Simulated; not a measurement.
Predict the output of the script below (unnamed code through its Python package).

Script `prototypes.py`:
```python
"""Relaxed energies of Cu3Sb in several structure types."""

import csv
import warnings

import dft as az
import numpy as np
import spglib


def reo3(A, B, a):
    return (
        az.Lattice.cubic(a)
        .space_group(221)
        .atom(A, (0, 0, 0))
        .atom(B, (0.5, 0, 0))
    )


def fe3al(first, second, a):
    return (
        az.Lattice.fcc(a)
        .space_group(225)
        .atom(first, (0, 0, 0))
        .atom(second, (0.5, 0.5, 0.5))
        .atom(second, (0.25, 0.25, 0.25))
        .primitive()
    )


def cu3au(first, second, a):
    return (
        az.Lattice.cubic(a)
        .space_group(221)
        .atom(first, (0, 0, 0))
        .atom(second, (0, 0.5, 0.5))
    )


def run_phase(name, crystal):
    calc = (
        crystal.calculation()
        .functional("pbesol")
        .basis(500)
        .kpoints(spacing=0.27)
        .occupations("cold", width=0.1)
        .stress()
        .band_table()
    )
    calc = calc.relax(force_tolerance=0.01, max_steps=60, cell=True)
    return calc.run()


def pressure_gpa(outcome):
    return float(np.trace(outcome.report["stress_gpa"]) / 3)


def volume_per_atom(outcome):
    return abs(np.linalg.det(outcome.lattice.cell_ang)) / len(outcome.lattice.sites)


def space_group(outcome):
    sites = outcome.report["lattice"]["sites"]
    kinds = sorted({site["symbol"] for site in sites})
    cell = (outcome.lattice.cell_ang, [site["position_frac"] for site in sites], [kinds.index(site["symbol"]) for site in sites])
    return spglib.get_spacegroup(cell, symprec=0.01)


def main() -> None:
    # a is a first guess in angstrom
    warnings.simplefilter("ignore")

    phases = {}
    phases["ReO3"] = reo3("Sb", "Cu", 4.28)
    phases["Fe3Al"] = fe3al("Sb", "Cu", 6.23)
    phases["Cu3Au"] = cu3au("Sb", "Cu", 3.92)

    done = {name: run_phase(name, crystal) for name, crystal in phases.items()}

    energy = {name: o.report["energy_sigma0_ev"] / len(o.lattice.sites) for name, o in done.items()}
    lowest = min(energy.values())
    rows = [(name, len(o.lattice.sites), 1000 * (energy[name] - lowest), pressure_gpa(o), volume_per_atom(o), space_group(o)) for name, o in done.items()]
    rows.sort(key=lambda row: row[2])
    with open("prototypes.csv", "w", newline="") as handle:
        writer = csv.writer(handle)
        writer.writerow(["phase", "atoms", "dE (meV/atom)", "P (GPa)", "V (A^3/atom)", "space group"])
        writer.writerows([round(v, 4) if isinstance(v, float) else v for v in row] for row in rows)
    print(open("prototypes.csv").read())
    print("lowest in energy:", rows[0][0])


if __name__ == "__main__":
    main()
```

`python prototypes.py` gives:
```text
phase,atoms,dE (meV/atom),P (GPa),V (A^3/atom),space group
Cu3Au,4,0.0,-0.0278,14.1523,Pm-3m (221)
Fe3Al,4,108.8735,-0.0151,14.449,Fm-3m (225)
ReO3,4,780.9849,0.0405,28.6758,Pm-3m (221)

lowest in energy: Cu3Au
```

What to keep in mind:
- For the metals among these phases the mesh is modest: differences between phases can be off by up to 40 meV an atom.
- Pressure is positive in compression.
- The cells are built on prototypes, so most aren't the phase found in nature. Rows bear the name of their start, and a relaxation keeps or raises the symmetry. Differences under about 40 meV an atom lie within the error of mesh and functional.
- It ran for 81 s on 1 thread of Arm Neoverse V2, with other jobs on the host, peak memory 0.52 GiB.
